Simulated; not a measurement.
## Elastic constants of Li₂SiB₂C: input and output

Level of theory: DFT PBEsol, scalar-relativistic, plane waves, PAW.

It can be run as:
```bash
dft run input.yaml --threads 1 --pin off --backend cpu --events-out ev --progress --plain --runs-dir out  # memory cap (--max-ram) not shown
```

Input (bare energies are in eV):
```yaml
crystal:
  lattice:
    - [3.1176251781, 0.0, 0.0]
    - [-1.558812589, 2.6999426038, 0.0]
    - [0.0, 0.0, 7.4493562934]
  atoms:
    - { symbol: Li, position: [0.6666666667, 0.3333333333, 0.7768822715] }
    - { symbol: Li, position: [0.6666666667, 0.3333333333, 0.2231177285] }
    - { symbol: Si, position: [0.0, 0.0, 0.5] }
    - { symbol: B, position: [0.0, 0.0, 0.0] }
    - { symbol: B, position: [0.3333333333, 0.6666666667, 0.5] }
    - { symbol: C, position: [0.3333333333, 0.6666666667, 0.0] }
basis:
  ecutwfc: 420
kpoints:
  mp_grid: { grid: [15, 15, 6] }
hamiltonian:
  xc: pbesol
scf:
  occupations: { method: fermi_dirac, width: 0.15 }
output:
  forces: true
  stress: true
  eigenvalues: true
elastic:
  mode: clamped_ion
  amplitude: 0.005
  stencil: two_point
```

From the output:
```
--- Elastic constants: 3 strain directions × 2 members + reference (group order 12) ---
  dense FFT box of the reference and of every strained cell: 24×24×54
  strains applied: 11, 33, 23; error gains: componentwise 1.00 (the most a stress slope's error grows in a printed constant), spectral 1.41 (1 for all six strains in a standard setting)
  C = ∂σ_k/∂η_j (tension-positive GPa; Voigt order 11 22 33 23 13 12):
       412.161     60.772      4.927      0.000      0.000      0.000
        60.772    412.161      4.927      0.000      0.000     -0.000
         4.915      4.915    105.613      0.000      0.000      0.000
         0.000      0.000      0.000     22.396     -0.000      0.000
         0.000      0.000      0.000      0.000     22.396      0.000
        -0.000     -0.000     -0.000      0.000      0.000    175.695
  reference stress σ⁰ (GPa):     -0.001     -0.001      0.008     -0.000     -0.000      0.000
  C* (energy form; C + prestress term) asymmetry max|C*_kj − C*_jk| = 2.376e-3 GPa — a small one proves nothing (zero by symmetry where the batch's group is 432, −43m or m−3m); a large one is finite-difference/SCF noise where every solve ...
  moduli (Voigt/Reuss/Hill, GPa): K = 119.02/75.10/97.06   G = 101.39/43.48/72.43   E = 174.01   ν = 0.201
  mechanically stable: yes (min eigenvalue of sym C = 22.40 GPa)
  strain η (Voigt 11):  stress-route row diagonal C_11 = 412.16 GPa, energy-path curvature d²(F+E_count+ΔE)/dδ²/Ω₀ = 412.15 GPa
         δ    σ_11 (GPa) F (eV) n_scf n_hpsi n_pw
    -5.000e-3      -2.0910       -1578.6495769       8   72084   1238
     5.000e-3       2.0306       -1578.6496281       6   64762   1252
  strain η (Voigt 33):  stress-route row diagonal C_33 = 105.61 GPa, energy-path curvature d²(F+E_count+ΔE)/dδ²/Ω₀ = 105.59 GPa
         δ    σ_33 (GPa) F (eV) n_scf n_hpsi n_pw
    -5.000e-3      -0.5229       -1578.6511166       8   30456   1237
     5.000e-3       0.5333       -1578.6510936       6   26767   1251
  strain η (Voigt 23):  stress-route row diagonal C_44 = 22.40 GPa, energy-path curvature d²(F+E_count+ΔE)/dδ²/Ω₀ = 22.38 GPa
         δ    σ_23 (GPa) F (eV) n_scf n_hpsi n_pw
    -5.000e-3      -0.1120       -1578.6515144       7   99100   1243
     5.000e-3       0.1120       -1578.6515144       7  102085   1243
```

The cell was built by swapping an element in a database structure (itself possibly hypothetical) and relaxing; it need not be the stable form of this composition. In a metal, frequencies and elastic constants depend on the k mesh and the smearing, soft modes and shear constants most.

Clamped-ion constants are upper bounds: once the atoms relax, a strain can turn out softer or unstable.

Run time: the PBEsol elastic-constant run behind this (6 atoms in its input) took 80 s (wall time) on one thread (processor not recorded). The program was a development build.
